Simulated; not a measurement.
The system is TiAs.

```
CELL_PARAMETERS angstrom
3.19461 0.00000 0.00000
0.00000 3.19461 0.00000
0.00000 0.00000 3.19461
ATOMIC_POSITIONS crystal
Ti 0.50000 0.50000 0.50000
As 0.00000 0.00000 0.00000
```

The cell was built by a generator and needn't be a form met in nature.

```yaml
Program: an electronic-structure code
Task: relaxation of cell and atoms
Functional: PBE0
Potentials_or_basis: built-in PAW
Cutoff: "420 eV (not typed: the program's choice for these potentials)"
k_mesh: 4 × 4 × 4
Occupations: fermi-dirac, width 0.05 eV
Spin: no spin polarisation
```

At the start: volume 16.30 Å³/atom.

Q: Where does the relaxation end?

A: It ends after 5 steps and the volume is 15.87 Å³/atom (-2.6 %); space group Pm-3m (No. 221, to 0.05 Å).

The path:
```tsv
step	energy change (eV)	largest force (eV/Å)	volume (Å³)
1	0.0000	0.0000	32.60
2	-0.0024	0.0000	31.02
3	-0.0098	0.0000	31.78
4	-0.0098	0.0000	31.75
5	-0.0096	0.0000	31.75
```

Final structure:
```yaml
crystal:
  lattice:
    - [3.16651, 0.00000, 0.00000]
    - [0.00000, 3.16651, 0.00000]
    - [0.00000, 0.00000, 3.16651]
  atoms:
    - { symbol: Ti, position: [0.50000, 0.50000, 0.50000] }
    - { symbol: As, position: [0.00000, 0.00000, 0.00000] }
```

Caveat: the k mesh is coarse (spacing up to 0.49 Å⁻¹), so the values aren't converged, least of all with exact exchange; the plane-wave basis is chosen anew once the cell has moved, so the energies of steps on either side of that aren't comparable; the PAW data sets come from PBE, with cores solved anew for the run's functional, which leaves a small shift of forces and pressure.

A run of the PBE0 cell relaxation behind this (2 atoms in its input) took 85 s of wall time on 2 threads of Intel Xeon at 2.7 GHz, with a peak memory of 0.75 GiB. The command was `dft run input.yaml --threads 2 --pin off --max-ram 5632MiB --backend cpu --events-out ev --progress --plain --runs-dir out`. The host was shared, so the time is rough. The program was a development build.
